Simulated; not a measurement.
Energy ranking of LaNb4O structures

Theory: DFT PBE, scalar-relativistic, plane waves, PAW. Settings: cutoff 420 eV, Γ-centred meshes spaced at most about 0.3 Å⁻¹, and about 0.25 Å⁻¹ or finer for metals (2π included), Gaussian smearing. No spin polarisation.

Energies over the elements count from the elements' standard structures at the same level (O₂ as a molecule), with no fitted energy shifts.

All energies are static (0 K, no zero-point motion). Larger cells and other orderings weren't all tried, so the list isn't exhaustive. A magnetic state wasn't ruled out in cells without spin, among them P4/mmm at 21.8 Å³/atom, P4/mmm at 20.7 Å³/atom, P4/mmm at 21.1 Å³/atom, P6/mmm, F-43m and others.

Invented guesses were relaxed alike, and ends that match in structure were merged. ΔE counts from the first row. Coordination counts La or Nb atoms around O (for each partner element, those within 1.25 times its shortest distance or 1.15 times the sum of covalent radii, where it is the nearest in units of that sum or under 1.3; the shortest distance is added where it is long for a bond). The ends were matched against large subsets of the Crystallography Open Database and the Materials Project, so a missing match doesn't prove that a structure is unreported.

```
#                              reached from  type and space group  atoms  Å³/atom    coordination  ΔE (meV/atom)  gap on mesh (eV)  in databases
1                               random cell      P4/mmm (No. 123)      6     21.8             O 4              0              0.00      no match
2                      Na4SeS type (P4/mmm)      P4/mmm (No. 123)      6     20.7             O 8            116              0.00      no match
3                      CeNdC4 type (P4/mmm)      P4/mmm (No. 123)      6     21.1             O 2            146              0.00      no match
4  LiYGa4 type (P-6m2), changed on relaxing      P6/mmm (No. 191)      6     19.1             O 2            410              0.00      no match
5                       CeYNi4 type (F-43m)       F-43m (No. 216)      6     20.8  O 4 from 3.4 Å            655              0.00      no match
6                        H4BrN type (P-43m)       P-43m (No. 215)      6     22.1             O 4            835              0.00      no match
```

The lowest: Space group P4/mmm (No. 123), tetragonal, a = 3.730 Å, c = 9.415 Å. La has 4 O at 2.64 Å, 4 La at 3.73 Å and 8 Nb at 3.88 Å; Nb has 5 Nb at 2.61–2.64 Å, 8 Nb at 3.71–3.73 Å, 2 La at 3.88 Å and 2 O at 3.88 Å; around O lie 4 La at 2.64 Å. Its energy over the elements is +0.11 eV/atom. The separate elements lie lower, so it is unstable against them. An observed structure of this formula, if there is one, may be missing.

```
CELL_PARAMETERS angstrom
3.72967 0.00000 0.00000
0.00000 3.72967 0.00000
0.00000 0.00000 9.41545
ATOMIC_POSITIONS crystal
La 0.50000 0.50000 0.00000
Nb 0.00000 0.50000 0.63841
Nb 0.50000 0.00000 0.63841
Nb 0.00000 0.50000 0.36159
Nb 0.50000 0.00000 0.36159
O 0.00000 0.00000 0.00000
```

The second: Space group P4/mmm (No. 123), tetragonal, a = 3.948 Å, c = 7.962 Å. La is surrounded by 8 Nb at 3.31 Å and 4 La at 3.95 Å; Nb has 2 O at 2.37 Å, 5 Nb at 2.64–2.79 Å and 2 La at 3.31 Å; O has 8 Nb at 2.37 Å. Counting La or Nb atoms around O, the first has O 4 and the second has O 8. Cells relaxed within their symmetry can be saddle points. Some candidate types were left out of the draw beforehand, so a known form may be missing.
